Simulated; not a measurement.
**Structure search for BeZn2Se3**

The calculation used DFT PBE, scalar-relativistic, plane waves, PAW. Settings: cutoff 420 eV, Γ-centred meshes spaced at most about 0.3 Å⁻¹, and about 0.25 Å⁻¹ or finer for metals (2π included), Gaussian smearing. No spin polarisation.

The zero of energy is the elements' standard structures at the same level; no fitted shifts are applied.

All energies are static (0 K, no zero-point motion). Only the structures computed here compete, so a lower one can exist. No dispersion correction is applied, so the spacing and binding between layers, chains or molecules are poorly described (Fmmm), and this can change margins and order among such cells. Kohn–Sham gaps at this level usually fall short of measured ones. The zero gap of P6/mmm at 24.8 Å³/atom, P6/mmm at 23.1 Å³/atom may come from the functional, which often closes small gaps. The reference form of Se is held partly by dispersion forces, which this level lacks.

Invented guesses were relaxed alike, and ends that match in structure were merged. ΔE counts from the first row. Coordination counts Se atoms around Be and Zn (those within 1.25 times the shortest such distance or 1.15 times the sum of covalent radii; a plus sign parts nearer from farther groups; the shortest distance is added where it is long for a bond). The ends were matched against large subsets of the Crystallography Open Database and the Materials Project, so a missing match doesn't prove that a structure is unreported.

```csv
#,reached from,type and space group,atoms,Å³/atom,coordination,ΔE (meV/atom),gap on mesh (eV),in databases
1,a cell proposed by chemical analogy,Cmc2_1 (No. 36),12,21.3,"Be 4, Zn 4",0,1.99,no match
2,a cell proposed by chemical analogy,Cc (No. 9),12,21.3,"Be 4, Zn 4",1,1.95,no match
3,a cell proposed by chemical analogy,Imm2 (No. 44),6,21.3,"Be 4, Zn 4",4,1.86,no match
4,Be and Zn ordered on zinc blende sites,I-4m2 (No. 119),6,21.4,"Be 4, Zn 4",15,1.83,no match
5,Be and Zn ordered on zinc blende sites,P3m1 (No. 156),6,21.5,"Be 4, Zn 4",28,1.75,no match
6,Be and Zn ordered on wurtzite sites,P6_3mc (No. 186),12,21.5,"Be 4, Zn 4",34,1.76,no match
7,random cell,Fmmm (No. 69),6,45.0,"Be 2, Zn 1",895,0.61,no match
8,Li3MnAs2 type (P-4m2),P-4m2 (No. 115),6,20.8,"Be 2 from 2.6 Å, Zn 6",968,0.00,no match
9,random cell,P6/mmm (No. 191),6,28.8,"Be 6 from 2.7 Å, Zn 1",1173,0.00,no match
10,random cell,P6/mmm (No. 191),6,28.9,"Be 6+12 from 4.3 Å, Zn 3",1190,0.00,no match
11,GdCo3B2 type (P6/mmm),P6/mmm (No. 191),6,24.8,"Be 12 from 4.1 Å, Zn 6",1204,0.00,no match
12,SmB2Ir3 type (P6/mmm),P6/mmm (No. 191),6,23.1,"Be 12 from 3.8 Å, Zn 6",1283,0.00,no match
```

The first two are tied within the noise. The first: Space group Cmc2_1 (No. 36), orthorhombic, a = 11.730 Å, b = 6.778 Å, c = 6.419 Å. Be is surrounded by 4 Se at 2.24–2.28 Å; Zn has 4 Se at 2.48 Å; around Se on a site of symmetry 1 lie 1 Be at 2.24 Å and 3 Zn at 2.48 Å; Se on a site of symmetry m has 2 Be at 2.25–2.28 Å and 2 Zn at 2.48 Å. Its energy over the elements is −0.728 eV/atom. A negative formation energy is needed for stability but isn't enough: competing phases decide. An observed structure of this formula, if there is one, may be missing.

```yaml
crystal:
  lattice:
    - [5.86512, -3.38886, 0.00000]
    - [5.86512, 3.38886, 0.00000]
    - [0.00000, 0.00000, 6.41945]
  atoms:
    - { symbol: Be, position: [0.84108, 0.15892, 0.50027] }
    - { symbol: Be, position: [0.15892, 0.84108, 0.00027] }
    - { symbol: Zn, position: [0.49278, 0.83259, 0.50348] }
    - { symbol: Zn, position: [0.16741, 0.50722, 0.50348] }
    - { symbol: Zn, position: [0.50722, 0.16741, 0.00348] }
    - { symbol: Zn, position: [0.83259, 0.49278, 0.00348] }
    - { symbol: Se, position: [0.52365, 0.16569, 0.38878] }
    - { symbol: Se, position: [0.83431, 0.47635, 0.38878] }
    - { symbol: Se, position: [0.14346, 0.85654, 0.35521] }
    - { symbol: Se, position: [0.16569, 0.52365, 0.88878] }
    - { symbol: Se, position: [0.47635, 0.83431, 0.88878] }
    - { symbol: Se, position: [0.85654, 0.14346, 0.85521] }
```

The second: Space group Cc (No. 9), monoclinic, a = 6.776 Å, b = 11.788 Å, c = 6.763 Å, β = 109.1°. Be has 4 Se at 2.25–2.29 Å; Zn on its first site is surrounded by 4 Se at 2.47–2.49 Å; around Zn on its second site lie 4 Se at 2.46–2.48 Å; Se on its first site is surrounded by 2 Be at 2.27–2.29 Å and 2 Zn at 2.48–2.49 Å; 2 more sites not described. Counting Se atoms around Be and Zn, the first and the second both have Be 4, Zn 4. Shaken at random and relaxed again, row 4 came back. Cells without such a test can be saddle points.

Space group Cc (No. 9). a = 6.776 Å, b = 11.788 Å, c = 6.763 Å, α = 90.00°, β = 109.10°, γ = 90.00°
| atom | site | symmetry | x | y | z |
| --- | --- | --- | --- | --- | --- |
| Be | 4a | 1 | 0.9989 | 0.0790 | 0.9978 |
| Zn | 4a | 1 | 0.9990 | 0.4154 | 0.0001 |
| Zn | 4a | 1 | 0.5009 | 0.2548 | 0.0002 |
| Se | 4a | 1 | 0.6113 | 0.4282 | 0.8560 |
| Se | 4a | 1 | 0.6475 | 0.0844 | 0.8858 |
| Se | 4a | 1 | 0.1174 | 0.2363 | 0.8851 |
